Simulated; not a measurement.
A crystal relaxed with r2SCAN in a PAW code has space group R3m:H (No. 160) and a = 4.621 Å, c = 11.330 Å.

```
atom  site       x       y       z
  Pb    3a  0.6667  0.3333  0.3252
  Xx    3a  0.3333  0.6667  0.1538
```

With r2SCAN the gap is 1.10 eV and direct, at L. A second conduction valley, at T, lies only 12 meV higher, so their order isn't settled. HSE06 gives a direct gap of 1.21 eV at L. A second conduction valley, at T, lies only 12 meV higher, so their order isn't settled. Meshes: r2SCAN 8×8×8, HSE06 6×6×6. r2SCAN's ε∞ is 22.6 along x and y, 22.5 along z.

**Question.** Which element is Xx?
A. S
B. O
C. Te
D. Se

**Answer.** C. Xx is Te: a 2-atom cell of PbTe built on rhombohedral GeTe (relaxed group R3m). Pb is surrounded by 6 Te at 3.24–3.30 Å; Te is surrounded by 6 Pb at 3.24–3.30 Å.

No spin polarisation and no zero-point or thermal motion; the cell was built from a prototype and may be hypothetical.

Spin-orbit coupling is left out; in compounds of Pb, Bi, Tl or Hg it can lower a gap by up to about 1 eV, split its edges or invert the bands.

Time and hardware: 7 timed runs behind this (inputs of 2 atoms) took 5.6 s to 2.3 min of wall time each (median 16 s), on 2 threads of AMD EPYC 7R13 (Zen 3), plus one NVIDIA H100 GPU for 2 of the runs. The hosts were shared with other jobs. The program was a development build.
